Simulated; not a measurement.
**Energy ranking of TlCl structures**

The calculation used DFT PBE, scalar-relativistic, plane waves, PAW. Settings: cutoff 420 eV, Γ-centred meshes spaced at most about 0.3 Å⁻¹ (2π included), Gaussian smearing. No spin polarisation.

Energies over the elements count from the elements' standard structures at the same level (Cl₂ as a molecule), with no fitted energy shifts.

All energies are static (0 K, no zero-point motion). Only the structures computed here compete, so a lower one can exist. Weakly bound directions are ill-defined at this level, which has no dispersion term (Cmcm at 33.6 Å³/atom, Cmcm at 32.5 Å³/atom), and this can change margins and order among such cells. Spin–orbit coupling, which can matter for Tl, is left out. Kohn–Sham gaps at this level usually fall short of measured ones. The missing spin–orbit coupling can work the other way here.

Invented guesses and database cells were relaxed alike, and ends that match in structure were merged. ΔE counts from the first row. Coordination counts Cl atoms around Tl (those within 1.25 times the shortest such distance or 1.15 times the sum of covalent radii; a plus sign parts nearer from farther groups; the shortest distance is added where it is long for a bond). The ends were matched against large subsets of the Crystallography Open Database and the Materials Project, so a missing match doesn't prove that a structure is unreported.

```tsv
#	reached from	type and space group	atoms	Å³/atom	coordination	ΔE (meV/atom)	gap on mesh (eV)	in databases
1	a Materials Project cell	rock salt, Fm-3m (No. 225)	2	34.8	Tl 6 from 3.3 Å	0	2.56	Materials Project
2	a Materials Project cell	Cmcm (No. 63)	4	33.6	Tl 5 from 3.0 Å	18	2.79	Materials Project
3	MgS type (P6_3mc), changed on relaxing	P6_3/mmc (No. 194)	4	42.4	Tl 5 from 3.2 Å	29	3.37	no match
4	a relaxed cell, shaken at random and relaxed again	P-1 (No. 2)	4	42.4	Tl 5 from 3.1 Å	29	3.35	no match
5	TmZr type (P-6m2)	tungsten carbide, P-6m2 (No. 187)	2	34.5	Tl 6 from 3.3 Å	31	2.57	no match
6	LaGe type (Cmcm)	Cmcm (No. 63)	8	32.5	Tl 5+2 from 3.1 Å	34	2.33	no match
7	a cell as deposited in COD	caesium chloride, Pm-3m (No. 221)	2	29.6	Tl 8 from 3.4 Å	47	2.19	COD
```

The lowest: Space group Fm-3m (No. 225), cubic, a = 6.531 Å. Tl is surrounded by 6 Cl at 3.27 Å; Cl is surrounded by 6 Tl at 3.27 Å. Its energy over the elements is −1.054 eV/atom. Whether it is stable depends on the other phases of the system, which aren't compared here. The Crystallography Open Database (COD) lists a cell that the form in Pm-3m (No. 221) matches; that form lies 47 meV/atom higher at this level, which the functional's error, temperature or pressure may reverse in nature.

Space group Fm-3m (No. 225). a = 6.531 Å, b = 6.531 Å, c = 6.531 Å, α = 90.00°, β = 90.00°, γ = 90.00°
```tsv
atom	site	symmetry	x	y	z
Tl	4a	m-3m	0.0000	0.0000	0.0000
Cl	4b	m-3m	0.5000	0.0000	0.0000
```

The second: Space group Cmcm (No. 63), orthorhombic, a = 4.400 Å, b = 12.912 Å, c = 4.728 Å. Tl has 1 Cl at 3.00 Å and 4 Cl at 3.24 Å; around Cl lie 1 Tl at 3.00 Å and 4 Tl at 3.24 Å. Counting Cl atoms around Tl, the first has Tl 6 from 3.3 Å and the second has Tl 5 from 3.0 Å. Cells relaxed within their symmetry can be saddle points.

```yaml
crystal:
  lattice:
    - [2.20012, -6.45578, 0.00000]
    - [2.20012, 6.45578, 0.00000]
    - [0.00000, 0.00000, 4.72805]
  atoms:
    - { symbol: Tl, position: [0.37727, 0.62273, 0.75000] }
    - { symbol: Tl, position: [0.62273, 0.37727, 0.25000] }
    - { symbol: Cl, position: [0.85531, 0.14469, 0.25000] }
    - { symbol: Cl, position: [0.14469, 0.85531, 0.75000] }
```

Some types were kept out of the candidates beforehand, so the set may lack a known form.
